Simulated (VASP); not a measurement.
## MnCl2: single point with r2SCAN+U

Crystal: MnCl2.

```
Mn Cl
1.0
     0.00000    3.16372    3.16372
     3.16372    0.00000    3.16372
     3.16372    3.16372    0.00000
Mn Cl
1 2
Cartesian
  0.0000 0.0000 0.0000
  1.5819 1.5819 1.5819
  4.7456 4.7456 4.7456
```

The cell comes from a database or a generator and needn't be the stable form of this composition.

```json
{
 "Program": "VASP 6.6.1",
 "Task": "single point",
 "Functional": "r2SCAN",
 "Potentials or basis": "VASP PAW PBE potentials, release 64 (Mn_pv, Cl)",
 "Cutoff": "520 eV",
 "k mesh": "5 × 5 × 5",
 "Occupations": "gaussian, width 0.05 eV",
 "Spin": "no spin polarisation",
 "Hubbard terms": "Mn d U = 7 eV"
}
```

```json
{
 "Pressure": "-5.3 GPa",
 "Band gap on the k mesh": "none (metal or under the smearing width)"
}
```

Levels at points of the mesh, in eV from the Fermi level:
```csv
k point,band 10,band 11,band 12,band 13,band 14,band 15,band 16,band 17
"(0.00, 0.00, 0.00)",-5.89,-4.25,-4.25,-4.25,0.63,0.63,0.63,1.12
```

Eigenvalues of the final occupation matrices:
```tsv
site	spin	trace	eigenvalues
site 1 d	1	2.49	0.20 0.20 0.20 0.94 0.94
site 1 d	2	2.49	0.20 0.20 0.20 0.94 0.94
```

Wall time 31 s on 1 thread of Intel(R) Xeon(R) 6975P-C (Granite Rapids), with other jobs on the host, peak memory 0.21 GiB.

Caveat: the PAW data sets were made with another functional, which shifts forces and pressure a little; an odd number of electrons without spin polarisation forces a metal; a magnetic or distorted state may lie lower; the run has no spin polarisation; U without spin polarisation on a metal has little footing. Spin polarisation is off, so any magnetic state and its effect on volume and gap are missing.
